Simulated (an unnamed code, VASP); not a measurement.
# One calculation of TiH, two programs

```xyz
6
Lattice="3.2601 0.0000 0.0000 -1.6300 2.8233 0.0000 0.0000 0.0000 7.7311" Properties=species:S:1:pos:R:3 pbc="T T T"
Ti    0.0000    0.0000    0.0000
Ti    0.0000    1.8822    5.4236
Ti    1.6300    0.9411    2.3075
H     1.6300    0.0000    0.0000
H    -0.8150    1.4117    0.0000
H     0.8150    1.4117    0.0000
```

Alike in both runs: task single point; functional PBE; k mesh 6 × 6 × 2; occupations gaussian, width 0.1 eV; no spin polarisation.

|  | VASP | unnamed code |
| --- | --- | --- |
| version | VASP 6.6.1 | unnamed code |
| potentials or method | VASP PAW PBE potentials, release 64 (Ti_sv, H) | scalar-relativistic, plane waves, PAW |
| plane-wave cutoff (eV) | 520 | 420 |
| valence electrons in the cell | 39 | 39 |

VASP gave:

```
gap on the k mesh at the Fermi level (eV)       : none
pressure (GPa)                                  : 3.8
largest component of the traceless stress (GPa) : 18.79
rms of the force components (eV/Å)              : 0.071
```

Q: What did the unnamed code give for the same quantities?

A: gap on the k mesh at the Fermi level (eV): none; pressure (GPa): 3.9; largest component of the traceless stress (GPa): 18.75; rms of the force components (eV/Å): 0.073.

Atom by atom the forces differ by 0.002 eV/Å (rms over components). A gap of «none» marks a metal or a gap that the smearing closes.

Caveats: the k mesh is coarse (spacing up to 0.41 Å⁻¹), so the values aren't converged.

How long it took:

- unnamed code: 1.2 s of wall time on 1 thread of an Intel Xeon Platinum 8488C (Sapphire Rapids), started by `dft run input.yaml --threads 1 --pin off --max-ram 2560MiB --backend cpu --events-out ev --progress --plain --runs-dir out`.

Each time is that of a single run on a shared host, so it is rough. A time includes anything else that the run computed. The unnamed code was a development build. These times show the scale of the cost.
